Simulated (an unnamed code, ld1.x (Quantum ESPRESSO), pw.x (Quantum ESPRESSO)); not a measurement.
## thallium (Tl): does the RRKJ potential hold in the solid?

thallium, norm-conserving RRKJ (Kleinman–Bylander form), made with ld1.x (Quantum ESPRESSO) 7.5 (PBE, scalar-relativistic). Core [Xe] 4f14, reference 5d10 6s2 6p1. Waves: 6s (bound): rc 2.42 bohr; 5d (bound): rc 2.10 bohr; 6p (bound): rc 2.25 bohr. Local part: the p channel. Core correction: Bessel-smoothed model core inside 1.70 bohr. rho0 = 0.005.

Atomic tests: cutoffs needed: 40 Ry and 50 Ry (the cutoffs (Ry, on a coarse ladder) from which the occupation-weighted sum of valence levels, in a spherical-Bessel basis at the reference potential, stays within 10 and 1 mRy of its value at 400 Ry); ghost test: no extra level below or beside the all-electron valence levels (s, d, p, f tested) (spherical-Bessel basis up to 400 Ry, 20 bohr box); largest excitation error: -103 meV (all-electron minus pseudo) for 5d10 6s0 6p0, out of 7 test configurations.

Crystal test: bcc Tl in pw.x 7.5, no spin, 12³ k-points, Fermi–Dirac smearing 0.01 Ry, cutoffs 60/240 Ry. The reference is all-electron LAPW (unnamed code) with the same functional, mesh and smearing; V0 and B0 come from Birch–Murnaghan fits to the pressures at five volumes. Errors are pseudo minus all-electron; Δ is the rms difference of the E(V) curves that follow from these fits, minima aligned, over ±6 % about the mean V0. Mesh and smearing are coarse, so the numbers serve the comparison and aren't converged zero-temperature values; the lattice is a test structure that the element need not adopt.

All-electron: a0 = 3.980 Å (V0 = 31.52 Å³/atom), B0 = 25.8 GPa.

Question: How far does the potential miss the all-electron equation of state?

Answer: mean pressure error (GPa): +0.74; a0 (Å): 4.017; a0 error (%): +0.93; B0 error (%): -0.9; Δ (meV/atom): 5.0. This is a poor potential for the solid.

```tsv
V (Å³/atom)	P all-electron (GPa)	P pseudo (GPa)
30.188	1.25	2.19
30.983	0.46	1.29
31.777	-0.21	0.53
32.571	-0.78	-0.13
33.366	-1.26	-0.69
```

Question: At the middle volume, how do free energy and pressure move when the wave cutoff is lowered (ecutrho kept at four times it)?

Answer:

```
cutoff (Ry)  shift of F (meV/atom)  shift of P (GPa)
         27                +6376.4           -174.17
         36                 +229.6            -12.64
         48                  +10.9             -0.04
```

The run at the middle volume (72 k-points, 6 iterations) took about 20 s on one core of a shared host (Neoverse-V1, 32 threads, 247 GiB, load 18).
